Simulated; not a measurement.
Method: DFT PBE, scalar-relativistic, plane waves, PAW. Cutoff 420 eV, Γ-centred meshes of about 0.25 Å⁻¹ or finer for metals and 0.3 Å⁻¹ for insulators (2π included), Gaussian smearing. No spin polarisation.

Temperature and zero-point effects are left out.

Two forms of ZnSe₇ were relaxed alike.

A.

```cif
data_structure
_symmetry_space_group_name_H-M 'Pm-3m'
_symmetry_Int_Tables_number 221
_cell_length_a 5.5923
_cell_length_b 5.5923
_cell_length_c 5.5923
_cell_angle_alpha 90.000
_cell_angle_beta 90.000
_cell_angle_gamma 90.000
_cell_volume 174.89
loop_
_atom_site_label
_atom_site_type_symbol
_atom_site_symmetry_multiplicity
_atom_site_Wyckoff_symbol
_atom_site_fract_x
_atom_site_fract_y
_atom_site_fract_z
_atom_site_occupancy
Zn1 Zn 1 b 0.50000 0.50000 0.50000 1
Se1 Se 3 c 0.00000 0.50000 0.50000 1
Se2 Se 1 a 0.00000 0.00000 0.00000 1
Se3 Se 3 d 0.50000 0.00000 0.00000 1
```

B.

```cif
data_structure
_symmetry_space_group_name_H-M 'P3m1'
_symmetry_Int_Tables_number 156
_cell_length_a 3.8668
_cell_length_b 3.8668
_cell_length_c 15.8769
_cell_angle_alpha 90.000
_cell_angle_beta 90.000
_cell_angle_gamma 120.000
_cell_volume 205.59
loop_
_atom_site_label
_atom_site_type_symbol
_atom_site_symmetry_multiplicity
_atom_site_Wyckoff_symbol
_atom_site_fract_x
_atom_site_fract_y
_atom_site_fract_z
_atom_site_occupancy
Zn1 Zn 1 a 0.00000 0.00000 0.14257 1
Se1 Se 1 a 0.00000 0.00000 0.97448 1
Se2 Se 1 b 0.33333 0.66667 0.19324 1
Se3 Se 1 b 0.33333 0.66667 0.87725 1
Se4 Se 1 a 0.00000 0.00000 0.49620 1
Se5 Se 1 b 0.33333 0.66667 0.59299 1
Se6 Se 1 c 0.66667 0.33333 0.40080 1
Se7 Se 1 c 0.66667 0.33333 0.78147 1
```

Problem. Which form is favoured at zero pressure, and by what margin per atom?

Solution. B is lower, by 25 meV/atom. A has space group Pm-3m (No. 221), 21.9 Å³/atom and no gap on its mesh; B has space group P3m1 (No. 156), 25.7 Å³/atom and no gap. Counting Se atoms around Zn (those within 1.25 times the shortest such distance or 1.15 times the sum of covalent radii; a plus sign parts nearer from farther groups), A has Zn 6 and B has Zn 3+1. Both come from trial cells of a structure search.

The k mesh leaves some 4 meV/atom of noise in the energy of each metallic cell. No dispersion correction is applied, so the spacing and binding between layers, chains or molecules are poorly described (P3m1), and this can change margins and order among such cells. The zero gap of P3m1 may come from the functional, which often closes small gaps, or the cell may be a true semimetal. With atoms moved at random, B came back, yet its phonons dip to 23i cm⁻¹, so its stability is open. Other cells relaxed within their symmetry can be saddle points.

B lies 25 meV/atom below A, but neither form shows the bonding expected of a selenium-rich zinc compound. A is in effect a simple cubic lattice with Zn on one site in eight, so every Se–Se contact is much longer than a single bond. B breaks this network into slabs. Zn gains three short bonds there, the fourth contact being distinctly longer, and the outer Se atoms can direct lone pairs into the gaps; this probably accounts for its lower energy and larger volume.

Even so, the Se–Se contacts within the slabs remain stretched and multicentred. Selenium normally forms chains or rings with two short covalent bonds per atom, and Zn²⁺ with a polyselenide chain would allow a closed-shell, gapped state. The missing gap therefore probably reflects these high-symmetry, small-cell arrangements at least as much as the functional. Compression should favour the denser A over B. The ordering says nothing about stability against separation into ZnSe and elemental selenium.

Wall-clock times, where recorded: PBE cell relaxation (2 runs, 8 atoms), 68 s to 4.7 min each on one thread; PBE phonon run, 26 min on 3 threads. They ran on Intel Xeon Platinum 8375C (Ice Lake). Launch command of the longest: `dft run input.yaml --threads 3 --pin off --max-ram 7680MiB --backend cpu --events-out ev --progress --plain --runs-dir out`. This isn't a like-for-like benchmark. The hosts were shared, and the program was a development build.
